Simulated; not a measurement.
# Calculated with an electronic-structure code: KRb$_{2}$FeF$_{6}$, settings compared

The command:

```bash
dft run input.yaml --threads 1 --pin off --max-ram 2560MiB --backend cpu --events-out ev --progress --plain --runs-dir out
```

The input file (plane waves):

```yaml
crystal:
  lattice:
    - [0.0, 4.331216, 4.331216]
    - [4.331216, 0.0, 4.331216]
    - [4.331216, 4.331216, 0.0]
  atoms:
    - { symbol: Fe, position: [0.0, 0.0, 0.0] }
    - { symbol: F, position: [0.7716, 0.2284, 0.2284] }
    - { symbol: F, position: [0.2284, 0.7716, 0.2284] }
    - { symbol: F, position: [0.2284, 0.7716, 0.7716] }
    - { symbol: F, position: [0.7716, 0.2284, 0.7716] }
    - { symbol: F, position: [0.2284, 0.2284, 0.7716] }
    - { symbol: F, position: [0.7716, 0.7716, 0.2284] }
    - { symbol: Rb, position: [0.25, 0.25, 0.25] }
    - { symbol: Rb, position: [0.75, 0.75, 0.75] }
    - { symbol: K, position: [0.5, 0.5, 0.5] }
  symmetry: { tolerance: 0.0003 }
kpoints:
  mp_grid: { grid: [4, 4, 4], shift: [0, 0, 0] }
magnetization:
  spin_polarized: false
scf:
  occupations: { method: fermi_dirac }
hamiltonian:
  pseudopotentials: { kind: paw }
  xc: pbe
basis:
  ecutwfc: 420
output:
  forces: true
  stress: true
  eigenvalues: true
  write_density: true
  write_potential: true
  elf: true
  volumetric_format: npy
```

Origin of the cell: a known structure type with other elements, at an estimated volume, so it need not be a known compound.

The smearing width isn't typed, so it takes its default of 0.1 eV.

Output of this run (shortened):

```
SCF iter   1: F=—  HF=-17410.746439 eV  Δρ=1.68e-3  dr2=4.20e-3  defer=8
SCF iter   2: F=—  HF=-17410.749750 eV  Δρ=1.01e-3  dr2=1.82e-3  defer=12
SCF iter   3: F=—  HF=-17410.749754 eV  Δρ=1.02e-3  dr2=1.36e-3  defer=12
SCF iter   4: F=—  HF=-17410.749443 eV  Δρ=3.48e-4  dr2=1.69e-4  defer=12
SCF iter   5: F=—  HF=-17410.749510 eV  Δρ=8.32e-5  dr2=5.13e-6  defer=12
SCF iter   6: F=—  HF=-17410.749585 eV  Δρ=2.45e-5  dr2=5.91e-7  defer=12
SCF iter   7: F=-17410.749584 eV  HF=-17410.749584 eV  Δρ=5.56e-6  dr2=3.47e-8
SCF 1 converged in 7 iterations: F = -17410.749584 eV  dr2 = 3.47e-8
SCF converged after 7 iterations
Free energy (F): -17410.749584 eV
Harris-Foulkes:  -17410.749584 eV  (|F-HF|=1.65e-8)
Internal energy: -17410.481969 eV  (E = F + TS)
E sigma→0 (E₀):  -17410.615777 eV
Entropy (-TS):   -0.267616 eV (-26.762 meV/atom)
Fermi energy:    4.972808 eV
--- Per-component energies (eV) ---
  E_band       = -809.311115
  E_kinetic    = 2223.059299
  E_local      = -9026.144909  (includes V_loc(G=0)·N_el)
  E_nonlocal   = 1020.083106
  E_hartree    = 3484.958868
  E_xc         = -993.919763
  E_vxc        = -1205.149021  (∫ρ·V_xc dr)
  E_paw        = -8583.348137  (= ΣΔE_a)
  E_vpaw       = -791.101656  (= ΣTr[D̂ρ^β])
  E_aug_tail   = 0.013319  (compensation charges beyond the density's cutoff)
  E_ewald      = -5535.183751
  E_smearing   = -0.267616  (= −TS)
  Σ components = -17410.749584   (vs F -17410.749584, Δ=0.00e0)
--- Forces (eV/Å), atoms counted from 1 ---
  atom   1  Fe    -0.000000    -0.000000     0.000000
  atom   2  F     -1.932695     0.000000     0.000000
  atom   3  F     -0.000000    -1.932695    -0.000000
[… 2 lines left out …]
  atom   6  F      0.000000    -0.000000    -1.932695
  atom   7  F      0.000000     0.000000     1.932695
  atom   8  Rb     0.000000    -0.000000    -0.000000
  atom   9  Rb    -0.000000     0.000000     0.000000
  atom  10  K      0.000000    -0.000000    -0.000000
  max |Σ_I F_I| component: 1.78e-15 eV/Å
--- Stress (GPa, compression-positive) ---
       -0.128610       0.000000       0.000000
        0.000000      -0.128610       0.000000
        0.000000       0.000000      -0.128610
  P = ⅓ Tr σ = -0.1286 GPa (-1.286 kbar)
```

The same input was run again with these changes:

1. `scf.initial_density.chi_scale` default → 0.3; `accuracy` default → low
2. `scf.occupations.method` fermi_dirac → tetrahedron_uncorrected
3. `scf.n_extra_bands` default → 8
4. `hamiltonian.dispersion` default → d4; `scf.lower_state_search` default → light; `scf.eigensolver.kind` default → davidson

| run | end | SCF iterations | P (GPa) | max force component (eV/Å) | moment (μB) | ΔE(σ→0) (meV/atom) |
| --- | --- | --- | --- | --- | --- | --- |
| base | converged | 7 | -0.13 | 1.933 | – | 0 |
| 1 | converged | 15 | -0.13 | 1.933 | – | 0.00 |
| 2 | converged | 8 | -0.18 | 1.933 | – | 10.67 |
| 3 | converged | 7 | -0.13 | 1.933 | – | 0.00 |
| 4 | converged | 7 | -0.93 | 1.931 | – | – |

Energies are compared only where functional, datasets, charge and starting cell are the same.

Caveats of the base run: no spin polarisation, so a magnetic state may lie lower; the k mesh is coarse if the cell is a metal.

The base run ran for 12 s on 1 thread of Intel(R) Xeon(R) Platinum 8259CL CPU @ 2.50GHz (Skylake/Cascade Lake), on a shared host, peak memory 0.54 GiB, from the program's own first density.
